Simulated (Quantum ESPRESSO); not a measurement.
# GaP (F-43m): modes at Γ and the response to a field, part 2 of 4

Which modes does GaP (F-43m) have at the zone centre?

Quantum ESPRESSO 7.5; DFT LDA, scalar-relativistic, plane waves, GBRV ultrasoft pseudopotentials.

So far, gap on the k-mesh (eV): step 2 (a first look) 1.49; step 3 (relaxing the cell and atoms) 1.43; step 4 (self-consistent run for the response) 1.43.

## Step 5: Linear response at Γ

At q = 0 one unit cell holds all displacements; symmetry groups them into irreducible representations that are solved one by one. The response to a field gives ε∞ and the Born charges, which polar modes need.

File ph.in:

```
phonons
&inputph
   prefix = 'x'
   outdir = './tmp'
   fildyn = 'g.dyn'
   tr2_ph = 1.0d-18
   epsil = .true.
/
0.000000000000 0.000000000000 0.000000000000
```

Started as:

```sh
$ OMP_NUM_THREADS=1 mpirun -n 4 ph.x -nk 4 -in ph.in > ph.out
```

What it wrote:

```text
[banners, grids, parts of the stress and lines that vanish by symmetry left out]
[banner, memory and clock lines left out]
Program PHONON v.7.5

     ./tmp/x.save/

     IMPORTANT: XC functional enforced from input :
     Exchange-correlation= PZ
                           (   1   1   0   0   0   0   0)
     Any further DFT definition will be discarded
     Please, verify this is what you really want

     G-vector sticks info

     Reading collected, re-writing distributed wavefunctions in ./tmp/

     Number and degeneracy of irreps per q-point
       N         xq(1)         xq(2)         xq(3)   N irreps
       1   0.000000000   0.000000000   0.000000000       2
        3   3

     Calculation of q =    0.0000000   0.0000000   0.0000000

     phonons

     bravais-lattice index     =            0
     lattice parameter (alat)  =       7.2002  a.u.
     unit-cell volume          =     263.9505 (a.u.)^3
     number of atoms/cell      =            2
     number of atomic types    =            2
     kinetic-energy cut-off    =      55.0000  Ry
     charge density cut-off    =     440.0000  Ry
     convergence threshold     =      1.0E-18
     beta                      =       0.7000
     number of iterations used =            4
     Exchange-correlation= PZ
                           (   1   1   0   0   0   0   0)

     celldm(1)=    7.20022  celldm(2)=    0.00000  celldm(3)=    0.00000
     celldm(4)=    0.00000  celldm(5)=    0.00000  celldm(6)=    0.00000

     crystal axes: (cart. coord. in units of alat)
               a(1) = ( -0.7071  0.0000  0.7071 )
               a(2) = (  0.0000  0.7071  0.7071 )
               a(3) = ( -0.7071  0.7071  0.0000 )

     reciprocal axes: (cart. coord. in units 2 pi/alat)
               b(1) = ( -0.7071 -0.7071  0.7071 )
               b(2) = (  0.7071  0.7071  0.7071 )
               b(3) = ( -0.7071  0.7071 -0.7071 )

     Atoms inside the unit cell:

     Cartesian axes

     site n.  atom      mass           positions (alat units)
        1  Ga     69.7230   tau(    1) = (    0.00000    0.00000    0.00000  )
        2  P      30.9738   tau(    2) = (   -0.35355    0.35355    0.35355  )

     Computing dynamical matrix for
                    q = (   0.0000000   0.0000000   0.0000000 )

     25 Sym.Ops. (with q -> -q+G )

     G cutoff =  577.8094  (  41049 G-vectors)     FFT grid: ( 50, 50, 50)
     G cutoff =  288.9047  (  14361 G-vectors)  smooth grid: ( 36, 36, 36)
     number of k points=    29
                       cart. coord. in units 2pi/alat
        k(    1) = (   0.0000000   0.0000000   0.0000000), wk =   0.0039062
        k(    2) = (  -0.0883883   0.0883883  -0.0883883), wk =   0.0312500
        k(    3) = (  -0.1767767   0.1767767  -0.1767767), wk =   0.0312500
        [... further k-points left out ...]

     PseudoPot. # 1 for Ga read from file:
     ./pseudo/Ga.upf
     Pseudo is Ultrasoft + core correction, Zval = 19.0
     Using radial grid of  871 points,  6 beta functions with:
                l(1) =   0
                l(2) =   0
                l(3) =   1
                l(4) =   1
                l(5) =   2
                l(6) =   2
     Q(r) pseudized with  8 coefficients,  rinner =    1.250   1.250   1.250
                                                       1.250   1.250

     PseudoPot. # 2 for P  read from file:
     ./pseudo/P.upf
     Pseudo is Ultrasoft + core correction, Zval =  5.0
     Using radial grid of  903 points,  6 beta functions with:
                l(1) =   0
                l(2) =   0
                l(3) =   1
                l(4) =   1
                l(5) =   2
                l(6) =   2
     Q(r) pseudized with  8 coefficients,  rinner =    1.300   1.300   1.300
                                                       1.300   1.300

     Mode symmetry, T_d (-43m)  point group:

     Electric field:
     Dielectric constant
     Born effective charges as d Force / d E

     Atomic displacements:
     There are    2 irreducible representations

     Representation     1      3 modes -  To be done

     Representation     2      3 modes -  To be done

     Alpha used in Ewald sum =   2.8000

     Electric Fields Calculation

      iter #   1   av.it.:   8.9
      thresh= 1.000E-02 alpha_mix =  0.700 |ddv_scf|^2 =  1.154E-07

      iter #   2   av.it.:  20.9
      thresh= 3.396E-05 alpha_mix =  0.700 |ddv_scf|^2 =  7.419E-09

      iter #   3   av.it.:  19.7
      thresh= 8.614E-06 alpha_mix =  0.700 |ddv_scf|^2 =  6.711E-11

      iter #   4   av.it.:  22.1
      thresh= 8.192E-07 alpha_mix =  0.700 |ddv_scf|^2 =  7.389E-13

      iter #   5   av.it.:  19.6
      thresh= 8.596E-08 alpha_mix =  0.700 |ddv_scf|^2 =  2.484E-14

      iter #   6   av.it.:  21.1
      thresh= 1.576E-08 alpha_mix =  0.700 |ddv_scf|^2 =  9.048E-17

      iter #   7   av.it.:  22.3
      thresh= 9.512E-10 alpha_mix =  0.700 |ddv_scf|^2 =  4.348E-18

      iter #   8   av.it.:  22.5
      thresh= 2.085E-10 alpha_mix =  0.700 |ddv_scf|^2 =  1.884E-20

     End of electric fields calculation

          Dielectric constant in cartesian axis

          (      11.555962520      -0.000000000       0.000000000 )
          (      -0.000000000      11.555962520       0.000000000 )
          (      -0.000000000       0.000000000      11.555962520 )

          Effective charges (d Force / dE) in cartesian axis without acoustic sum rule applied (asr)

           atom    1  Ga    Mean Z*:        2.04269
      Ex  (        2.04269        0.00000        0.00000 )
      Ey  (        0.00000        2.04269       -0.00000 )
      Ez  (        0.00000       -0.00000        2.04269 )
           atom    2  P     Mean Z*:       -2.16931
      Ex  (       -2.16931        0.00000       -0.00000 )
      Ey  (        0.00000       -2.16931       -0.00000 )
      Ez  (        0.00000       -0.00000       -2.16931 )

          Effective charges Sum: Mean:       -0.12662
             -0.12662        0.00000        0.00000
              0.00000       -0.12662       -0.00000
              0.00000       -0.00000       -0.12662

          Effective charges (d Force / dE) in cartesian axis with asr applied:
           atom    1  Ga    Mean Z*:        2.10600
      E*x (        2.10600        0.00000        0.00000 )
      E*y (        0.00000        2.10600       -0.00000 )
      E*z (        0.00000       -0.00000        2.10600 )
           atom    2  P     Mean Z*:       -2.10600
      E*x (       -2.10600       -0.00000       -0.00000 )
      E*y (       -0.00000       -2.10600        0.00000 )
      E*z (       -0.00000        0.00000       -2.10600 )

     Representation #   1 modes #   1   2   3

     Self-consistent Calculation

      iter #   1   av.it.:   7.5
      thresh= 1.000E-02 alpha_mix =  0.700 |ddv_scf|^2 =  2.997E-08

      iter #   2   av.it.:  22.1
      thresh= 1.731E-05 alpha_mix =  0.700 |ddv_scf|^2 =  1.914E-09

      iter #   3   av.it.:  21.0
      thresh= 4.375E-06 alpha_mix =  0.700 |ddv_scf|^2 =  4.723E-11

      iter #   4   av.it.:  21.5
      thresh= 6.873E-07 alpha_mix =  0.700 |ddv_scf|^2 =  1.935E-13

      iter #   5   av.it.:  22.8
      thresh= 4.398E-08 alpha_mix =  0.700 |ddv_scf|^2 =  5.957E-15

      iter #   6   av.it.:  22.6
      thresh= 7.718E-09 alpha_mix =  0.700 |ddv_scf|^2 =  2.383E-17

[...]
End of self-consistent calculation

     Convergence has been achieved

     Representation #   2 modes #   4   5   6

     Self-consistent Calculation

[...]
iter #   3   av.it.:  23.4
      thresh= 2.831E-05 alpha_mix =  0.700 |ddv_scf|^2 =  1.959E-09

      iter #   4   av.it.:  24.0
      thresh= 4.426E-06 alpha_mix =  0.700 |ddv_scf|^2 =  6.676E-12

      iter #   5   av.it.:  22.9
      thresh= 2.584E-07 alpha_mix =  0.700 |ddv_scf|^2 =  4.883E-13

      iter #   6   av.it.:  22.4
      thresh= 6.988E-08 alpha_mix =  0.700 |ddv_scf|^2 =  9.627E-15

      iter #   7   av.it.:  23.0
      thresh= 9.812E-09 alpha_mix =  0.700 |ddv_scf|^2 =  3.003E-16

      iter #   8   av.it.:  22.3
      thresh= 1.733E-09 alpha_mix =  0.700 |ddv_scf|^2 =  2.150E-18

      iter #   9   av.it.:  23.7
      thresh= 1.466E-10 alpha_mix =  0.700 |ddv_scf|^2 =  2.316E-20

     End of self-consistent calculation

     Convergence has been achieved

     Number of q in the star =    1
     List of q in the star:
          1   0.000000000   0.000000000   0.000000000

          Dielectric constant in cartesian axis

          (      11.555962520      -0.000000000       0.000000000 )
          (      -0.000000000      11.555962520       0.000000000 )
          (      -0.000000000       0.000000000      11.555962520 )

          Effective charges (d Force / dE) in cartesian axis without acoustic sum rule applied (asr)

           atom    1  Ga    Mean Z*:        2.04269
      Ex  (        2.04269        0.00000        0.00000 )
      Ey  (        0.00000        2.04269       -0.00000 )
      Ez  (        0.00000       -0.00000        2.04269 )
           atom    2  P     Mean Z*:       -2.16931
      Ex  (       -2.16931        0.00000       -0.00000 )
      Ey  (        0.00000       -2.16931       -0.00000 )
      Ez  (        0.00000       -0.00000       -2.16931 )

          Effective charges Sum: Mean:       -0.12662
             -0.12662        0.00000        0.00000
              0.00000       -0.12662       -0.00000
              0.00000       -0.00000       -0.12662

          Effective charges (d Force / dE) in cartesian axis with asr applied:
           atom    1  Ga    Mean Z*:        2.10600
      E*x (        2.10600        0.00000        0.00000 )
      E*y (        0.00000        2.10600       -0.00000 )
      E*z (        0.00000       -0.00000        2.10600 )
           atom    2  P     Mean Z*:       -2.10600
      E*x (       -2.10600       -0.00000       -0.00000 )
      E*y (       -0.00000       -2.10600        0.00000 )
      E*z (       -0.00000        0.00000       -2.10600 )

     Diagonalizing the dynamical matrix

     q = (    0.000000000   0.000000000   0.000000000 )

 **************************************************************************
     freq (    1) =      -0.183482 [THz] =      -6.120285 [cm-1]
     freq (    2) =      -0.183482 [THz] =      -6.120285 [cm-1]
     freq (    3) =      -0.183482 [THz] =      -6.120285 [cm-1]
     freq (    4) =      10.966544 [THz] =     365.804537 [cm-1]
     freq (    5) =      10.966544 [THz] =     365.804537 [cm-1]
     freq (    6) =      10.966544 [THz] =     365.804537 [cm-1]
 **************************************************************************

     Mode symmetry, T_d (-43m)  point group:

     freq (   1-   3) =         -6.1  [cm-1]   --> T_2  G_15 P_4   I+R
     freq (   4-   6) =        365.8  [cm-1]   --> T_2  G_15 P_4   I+R
```

Elapsed: 2.3 min, on 4 MPI ranks of Intel Xeon Platinum 8375C at 2.90GHz (Ice Lake), shared host; 9.1 min of CPU time.

Numbers from this step:

```
miss of the charge sum rule                                       : 0.1266 e
largest acoustic frequency at the zone centre before the sum rule : -6.12 cm⁻¹
highest optical zone-centre mode (no LO-TO term)                  : 365.8 cm⁻¹
lowest optical zone-centre mode                                   : 365.8 cm⁻¹
mean high-frequency dielectric constant                           : 11.56
largest Born charge in size (third of the trace)                  : 2.169 e
```

Born charge (rows field, columns displacement), before the sum rule (e), principal values of the symmetric part by kind of site:

```csv
atom,atoms with these values,low,middle,high,mean
Ga1,1,2.04,2.04,2.04,2.04
P2,1,-2.17,-2.17,-2.17,-2.17
```

In full for Ga1:

```
2.04 0.00 0.00
0.00 2.04 0.00
0.00 0.00 2.04
```

High-frequency dielectric tensor:

```
11.56  0.00  0.00
 0.00 11.56  0.00
 0.00  0.00 11.56
```

The acoustic modes at Γ come out as far as 6.1 cm⁻¹ from zero, where they should vanish, a small numerical error; the Born charges miss their sum rule by 0.13 e, too much: mesh or cutoff is short for the field response.

## Step 6: Zone-centre analysis

A rigid shift of the crystal must cost nothing, but grids and finite bases break this; the acoustic sum rule is imposed before the matrix is diagonalised again. With Born charges the intensities follow, and the static dielectric tensor.

File dynmat.in:

```
&input
   fildyn = 'g.dyn'
   asr = 'simple'
   fileig = 'dynmat.eig'
   lperm = .true.
/
```

Started as:

```sh
$ dynmat.x -in dynmat.in > dynmat.out
```

What it wrote:

```text
[banner, memory and clock lines left out]
Program DYNMAT v.7.5

     Reading Dynamical Matrix from file g.dyn
     ...Force constants read
     ...epsilon and Z* read
     A direction for q was not specified:TO-LO splitting will be absent

     Polarizability (A^3 units)
     multiply by 0.221305 for Clausius-Mossotti correction
        32.855936   -0.000000   -0.000000
        -0.000000   32.855936    0.000000
         0.000000    0.000000   32.855936

     IR activities are in (D/A)^2/amu units

# mode   [cm-1]    [THz]      IR
    1     -0.00   -0.0000    0.0000
    2     -0.00   -0.0000    0.0000
    3      0.00    0.0000    0.0000
    4    365.87   10.9684    4.7712
    5    365.87   10.9684    4.7712
    6    365.87   10.9684    4.7712

Electronic dielectric permittivity tensor (relative, adimensional)
        11.555963   -0.000000   -0.000000
        -0.000000   11.555963    0.000000
         0.000000    0.000000   11.555963

 ... with zone-center polar mode contributions
        13.499568    0.000000   -0.000000
         0.000000   13.499568   -0.000000
        -0.000000   -0.000000   13.499568
```

Elapsed: 0.56 s, on 1 thread.

Read from the output:

```
highest optical zone-centre mode (no LO-TO term) : 365.9 cm⁻¹
lowest optical zone-centre mode                  : 365.9 cm⁻¹
mean static dielectric constant                  : 13.50
```

Unit eigenvectors of the mass-weighted matrix after the sum rule; no LO-TO term. The modes at Γ (shares of kinetic energy by element, %):

```csv
mode,frequency (cm⁻¹),symmetry,Ga %,P %
1,0.0,acoustic,69,31
2,0.0,acoustic,69,31
3,0.0,acoustic,69,31
4,365.9,T2,31,69
5,365.9,T2,31,69
6,365.9,T2,31,69
```

Displacements in mode 5 (365.9 cm⁻¹), the largest set to 1:
```
Ga1  0.00  0.00 -0.44
P2   0.00  0.00  1.00
```

Degenerate modes summed, no LO-TO term. Lines of the infrared spectrum (strongest = 100):

```csv
position (cm⁻¹),lines merged,label,"IR intensity, relative"
366,3,T2,100
```

Static dielectric tensor (ions relaxed, fixed cell):

```
13.50  0.00  0.00
 0.00 13.50  0.00
 0.00  0.00 13.50
```

The rule moves no optical mode by more than 0.1 cm⁻¹.

## Step 7: Modes along a direction of q (1 0 0)

A longitudinal polar mode sets up a macroscopic field that stiffens it; the term hangs on the direction from which q goes to zero.

File dynmat.in:

```
&input
   fildyn = 'g.dyn'
   asr = 'simple'
   fileig = 'dynmat.eig'
   q(1) = 1.0
   q(2) = 0.0
   q(3) = 0.0
/
```

Started as:

```sh
$ dynmat.x -in dynmat.in > dynmat.out
```

What it wrote:

```text
[banner, memory and clock lines left out]
Program DYNMAT v.7.5

     Reading Dynamical Matrix from file g.dyn
     ...Force constants read
     ...epsilon and Z* read

     Polarizability (A^3 units)
     multiply by 0.221305 for Clausius-Mossotti correction
        32.855936   -0.000000   -0.000000
        -0.000000   32.855936    0.000000
         0.000000    0.000000   32.855936

     IR activities are in (D/A)^2/amu units

# mode   [cm-1]    [THz]      IR
    1     -0.00   -0.0000    0.0000
    2     -0.00   -0.0000    0.0000
    3     -0.00   -0.0000    0.0000
    4    365.87   10.9684    4.7712
    5    365.87   10.9684    4.7712
    6    395.44   11.8550    4.7712
```

Elapsed: 0.56 s, on 1 thread.

Read from the output:

```
highest mode moved by the LO-TO term : 395.4 cm⁻¹
```

Zone-centre frequencies as printed; negative means imaginary. Modes:

```csv
mode,frequency (cm⁻¹)
1,0
2,0
3,0
4,365.9
5,365.9
6,395.4
```

The field moves one mode, from 366 to 395 cm⁻¹; the others stay.

## Step 8: Self-consistent run for the response, volume × 0.94

Bonds stiffen under compression, so frequencies follow the volume; the atoms are not relaxed anew.

File scf.in:

```
&control
   calculation = 'scf'
   prefix = 'x'
   outdir = './tmp'
   pseudo_dir = './pseudo'
   tprnfor = .true.
   tstress = .true.
/
&system
   ibrav = 0
   nat = 2
   ntyp = 2
   ecutwfc = 55.0
   ecutrho = 440.0
   occupations = 'fixed'
   nbnd = 14
/
&electrons
   conv_thr = 1.0d-12
   mixing_beta = 0.7
   electron_maxstep = 100
/
ATOMIC_SPECIES
 Ga     69.7230  Ga.upf
 P      30.9738  P.upf
CELL_PARAMETERS angstrom
    -2.639213784    0.000000000    2.639213784
     0.000000000    2.639213784    2.639213784
    -2.639213784    2.639213784    0.000000000
ATOMIC_POSITIONS crystal
 Ga     0.000000000   0.000000000   0.000000000
 P      0.250000000   0.250000000   0.250000000
K_POINTS automatic
 8 8 8 0 0 0
```

Started as:

```sh
$ OMP_NUM_THREADS=1 mpirun -n 4 pw.x -nk 4 -in scf.in > scf.out
```

What it wrote:

```text
[banners, grids, parts of the stress and lines that vanish by symmetry left out]
[banner, memory and clock lines left out]
Program PWSCF v.7.5

[...]
kinetic-energy cutoff     =      55.0000  Ry
     charge density cutoff     =     440.0000  Ry
     scf convergence threshold =      1.0E-12
[...]
Exchange-correlation=  SLA  PZ   NOGX NOGC
                           (   1   1   0   0   0   0   0)
[...]
24 Sym. Ops. (no inversion) found
[...]
number of k points=    29
[...]
End of self-consistent calculation
[...]
highest occupied, lowest unoccupied level (ev):     8.8227   10.1153
!    total energy              =    -430.59259854 Ry
[...]
convergence has been achieved in  14 iterations
[...]
atom    1 type  1   force =    -0.00000000   -0.00000000    0.00000000
     atom    2 type  2   force =    -0.00000000   -0.00000000    0.00000000
     Total force =     0.000000     Total SCF correction =     0.000000
[...]
total   stress  (Ry/bohr**3)                   (kbar)     P=       66.58
[...]
XML data file, charge density, pseudopotentials, collected wavefunctions
```

The job ended after 9 s (4 MPI ranks; 35 s of CPU time).

Read from the output:

| Property | Result |
| --- | --- |
| volume per atom | 18.38 Å³ |
| pressure | 6.658 GPa |
| gap on the k-mesh | 1.293 eV |

(Part 2 of 4 ends here.)

[Host names and launcher messages were left out of these logs when they were recorded.]

[Logs are printed without paths, hosts, clocks, repeated set-up lines and the standing remarks that a program may print on its own settings, such as how far it seeks lower states.]

[Hosts, paths, dates, database ids (printed as entryN), source tags and the programs' standing remarks are cut or masked in the printed files.]
